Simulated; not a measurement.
Theory: DFT PBE, scalar-relativistic, plane waves, PAW. Settings: cutoff 420 eV, Γ-centred meshes spaced at most about 0.3 Å⁻¹, and about 0.25 Å⁻¹ or finer for metals (2π included), Gaussian smearing. No spin polarisation.

Each guess is relaxed in cell and atoms at zero pressure, on a coarse mesh first where it starts far from rest and then on a converged one. The steps can't lower the symmetry of the start, but it can rise. Energies are static (0 K, no zero-point motion).

Two unrelaxed guesses for Lu3Zn2Ge:

A.

```
Lu Zn Ge
1.0
     6.16714    0.00000    0.00000
    -3.08357    5.34090    0.00000
     0.00000    0.00000    4.22027
Lu Zn Ge
3 2 1
Direct
  0.84954 0.15046 0.50000
  0.84954 0.69907 0.50000
  0.30093 0.15046 0.50000
  0.66667 0.33333 0.50000
  0.00000 0.00000 0.00000
  0.33333 0.66667 0.50000
```

B.

```
Lu Zn Ge
1.0
     6.23604    0.00000    0.00000
    -3.11802    5.40057    0.00000
     0.00000    0.00000    3.45190
Lu Zn Ge
3 2 1
Direct
  0.50000 0.00000 0.50000
  0.00000 0.50000 0.50000
  0.50000 0.50000 0.50000
  0.66667 0.33333 0.00000
  0.33333 0.66667 0.00000
  0.00000 0.00000 0.00000
```

Question: Do they relax into the same structure? If not, which is lower?

Answer: No. B ends lower, by 0.56 eV/atom. A: P-6m2 at 23.2 Å³/atom → P-6m2 at 34.0 Å³/atom; B: P6/mmm at 19.4 Å³/atom → P6/mmm at 26.5 Å³/atom. The shortest distance is 2.63 Å (Lu–Zn) in the end of A and 2.88 Å (Lu–Zn) in the end of B. End of A. Conventional cell: a = 8.008 Å, c = 3.676 Å. Lu is surrounded by 3 Zn at 2.63–2.72 Å, 2 Lu at 3.46 Å, 2 Lu at 3.68 Å and 2 Ge at 4.02 Å; Zn on its first site is surrounded by 3 Lu at 2.63 Å; Ge has 2 Ge at 3.68 Å and 6 Lu at 4.02 Å; 1 more site not described. End of B. Conventional cell: a = 6.453 Å, c = 4.403 Å. Lu has 4 Zn at 2.88 Å, 4 Lu at 3.23 Å and 4 Ge at 3.91 Å; Zn has 6 Lu at 2.88 Å, 3 Ge at 3.73 Å and 3 Zn at 3.73 Å; Ge is surrounded by 6 Zn at 3.73 Å and 12 Lu at 3.91 Å.

Ends held by symmetry can be saddle points. Neither end is the lowest form computed: that has space group P4mm (No. 99) and lies 0.33 eV/atom below the better end. Even the lowest of the cells shown lies +0.25 eV/atom against the elements. Some candidate types were left out of the draw beforehand, so a known form may be missing.
